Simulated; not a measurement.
A decomposition energy, worked out: In3Ga2As5

Level of theory: DFT PBE, scalar-relativistic, plane waves, PAW. All cells share a 420 eV cutoff and Γ-centred k meshes spaced at most about 0.3 Å⁻¹ (about 0.25 or finer for metals, 2π included). No spin polarisation.

Energies over the elements count from the elements' standard structures at the same level, with no fitted energy shifts.

These are static total energies at zero pressure. The k mesh leaves some 4 meV/atom of noise in the energy of each metallic cell. The reference form of As is held partly by dispersion forces, which this level lacks.

A trial structure of In3Ga2As5 (reached from: In and Ga ordered on zinc blende sites; relaxed: space group R3m (No. 160), a = 4.251 Å, c = 52.227 Å) has a formation energy of -0.261 eV/atom. At its composition the lowest mixture among the elements and 9 reference phases computed alike (others may be missing) consists of these:

| phase | source | ΔE_f (eV/atom) |
| --- | --- | --- |
| GaAs (F-43m) | COD | -0.352 |
| InAs (F-43m) | COD | -0.244 |

Q: Write the balanced decomposition and find its energy per atom, per formula unit and per mole of formula units.

A: Balancing In, Ga and As gives In3Ga2As5 → 2 GaAs + 3 InAs. The left side holds 10 atoms, and the products take 4/10 (GaAs) and 6/10 (InAs) of them. The mixture therefore lies at 4/10 × (-0.352) + 6/10 × (-0.244) = -0.287 eV/atom. The reaction energy is -0.287 − (-0.261) = -0.026 eV/atom. Times 10 atoms that is -0.260 eV per In3Ga2As5, and times 96.485 it is -25 kJ per mole of In3Ga2As5. Decomposition is downhill, so the trial structure is unstable against this mixture. A margin this small is within the errors of the functional.
